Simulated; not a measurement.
Here is a calculation.

Contents of input.yaml:

```yaml
crystal:
  lattice:
    - [0.0, 2.58333, 2.58333]
    - [2.58333, 0.0, 2.58333]
    - [2.58333, 2.58333, 0.0]
  atoms:
    - { symbol: Rh, position: [0.5, 0.5, 0.5] }
    - { symbol: Pt, position: [0.0, 0.0, 0.0] }
hamiltonian:
  xc: pbesol
  pseudopotentials: { kind: paw }
kpoints:
  mp_grid: { grid: [9, 9, 9] }
scf:
  occupations: { method: fermi_dirac, width: 0.05 }
output:
  forces: true
  stress: true
  eigenvalues: true
  write_density: true
  write_potential: true
  elf: true
  volumetric_format: npy
relax:
  f_tol: 0.01
  max_steps: 40
  cell: { stress_tol: 0.05 }
```

Potentials or basis: built-in PAW.

Command:

```sh
$ dft run input.yaml --threads 2 --pin off --max-ram 5632MiB --backend cpu --events-out ev --progress --plain --runs-dir out
```

Question: Predict the band gap on the k mesh.

Answer: None (metal or under the smearing width).

Question: Predict the space group after relaxing (to 0.05 Å).

Answer: Fm-3m (No. 225).

Final structure:
```
CELL_PARAMETERS angstrom
0.00000 2.54737 2.54737
2.54737 0.00000 2.54737
2.54737 2.54737 0.00000
ATOMIC_POSITIONS crystal
Rh 0.50000 0.50000 0.50000
Pt 0.00000 0.00000 0.00000
```

 The run has no spin-orbit coupling, so splittings on Pt are missing.

Timing: the PBEsol cell relaxation behind this (2 atoms in its input) took 4.9 s of wall time on 2 threads of Arm Neoverse V2, with a peak memory of 0.32 GiB. The host was shared, so the time is rough. The program was a development build.
